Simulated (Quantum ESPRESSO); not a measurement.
TiTe:

```
Ti Te
1.0
     3.63109    0.00000    0.00000
     0.00000    3.63109    0.00000
     0.00000    0.00000    3.63109
Ti Te
1 1
Cartesian
  0.0000 0.0000 0.0000
  1.8155 1.8155 1.8155
```

The cell comes from a database or a generator and needn't be the stable form of this composition.

Base run:

* Program: Quantum ESPRESSO 7.5
* Functional: RPBE
* Potentials or basis: PseudoDojo 0.4.1 SR LDA standard
* Cutoff: 1143 eV
* Density cutoff: 4572 eV
* k mesh: 5 × 5 × 5
* Occupations: gaussian, width 0.05 eV
* Spin: collinear spin, ferromagnetic start
* Starting moments: [2.0, 0.0] μB
* Hubbard terms: Ti d U = 6 eV

Its results: band gap on the k mesh none (metal or under the smearing width); pressure 0.3 GPa; net moment 2.19 μB per cell; site moments Ti +2.10; Te -0.34 μB.

Q: After a change of settings the same cell gave: band gap on the k mesh none (metal or under the smearing width); pressure -1.5 GPa; net moment 2.19 μB per cell; site moments Ti +2.10; Te -0.32 μB. Which change was it?
A. functional from RPBE to PW91
B. functional from RPBE to PBEsol
C. functional from RPBE to revPBE
D. functional from RPBE to LDA

A: A.

PW91 binds more tightly than RPBE, so the same cell stands under less pressure.

Caveats: the potentials were made for another functional, which shifts forces and pressure; the U is typed as a test and isn't derived for this compound.

Wall times with 2 atoms in the input: PBEsol+U single point, 11 s; PW91+U single point, 12 s; LDA+U single point, 13 s; RPBE+U single point, 13 s; revPBE+U single point, 14 s; PBE+U single point, 20 s. They ran on 2 MPI ranks of Intel Xeon 6975P-C (Granite Rapids). The times give a sense of scale, and aren't a controlled comparison. The hosts were shared with other jobs, which can slow a run.
